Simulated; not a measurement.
The calculation used an electronic-structure code, DFT PBE, scalar-relativistic, plane waves, PAW. All cells share a 420 eV cutoff and Γ-centred k meshes spaced at most about 0.3 Å⁻¹ (about 0.25 or finer for metals, 2π included). No spin polarisation.

These are static total energies at zero pressure.

Two relaxed structures of BeZn₄O:

A.

```xyz
12
Lattice="2.6533 0.0000 0.0000 -1.3267 2.2978 0.0000 0.0000 0.0000 28.8773" Properties=species:S:1:pos:R:3 pbc="T T T"
Be    0.0000    1.5319    0.0453
Be    0.0000    0.0000    3.2055
Zn    0.0000    0.0000   25.2273
Zn    0.0000    0.0000    7.5070
Zn    0.0000    1.5319   10.0207
Zn    0.0000    0.0000   12.5332
Zn    0.0000    1.5319   15.0704
Zn    0.0000    0.0000   17.6206
Zn    0.0000    1.5319   20.1661
Zn    1.3267    0.7659   22.7045
O     0.0000    0.0000    0.0424
O     0.0000    1.5319    3.2093
```

B.

```xyz
12
Lattice="2.6480 0.0000 0.0000 -1.3240 2.2933 0.0000 0.0000 0.0000 30.1213" Properties=species:S:1:pos:R:3 pbc="T T T"
Be    1.3240    0.7644   22.5910
Be    0.0000    1.5288    7.5303
Zn    1.3240    0.7644   28.8581
Zn    0.0000    1.5288    1.2632
Zn    0.0000    0.0000   18.8397
Zn    0.0000    0.0000   26.3423
Zn    0.0000    0.0000   11.2817
Zn    0.0000    0.0000    3.7790
Zn    0.0000    1.5288   13.7975
Zn    1.3240    0.7644   16.3239
O     0.0000    0.0000   22.5910
O     0.0000    0.0000    7.5303
```

Task: Which is lower in energy, and by how much?

Result: A is lower, by 22 meV/atom. A has space group P3m1 (No. 156), 14.7 Å³/atom and no gap on its mesh; B has space group P6_3/mmc (No. 194), 15.2 Å³/atom and no gap. Counting Be or Zn atoms around O (for each partner element, those within 1.25 times its shortest distance or 1.15 times the sum of covalent radii, where it is the nearest in units of that sum or under 1.3), A and B both have O 3. Both come from invented guesses.

The k mesh leaves some 4 meV/atom of noise in the energy of each metallic cell. Cells relaxed within their symmetry can be saddle points.
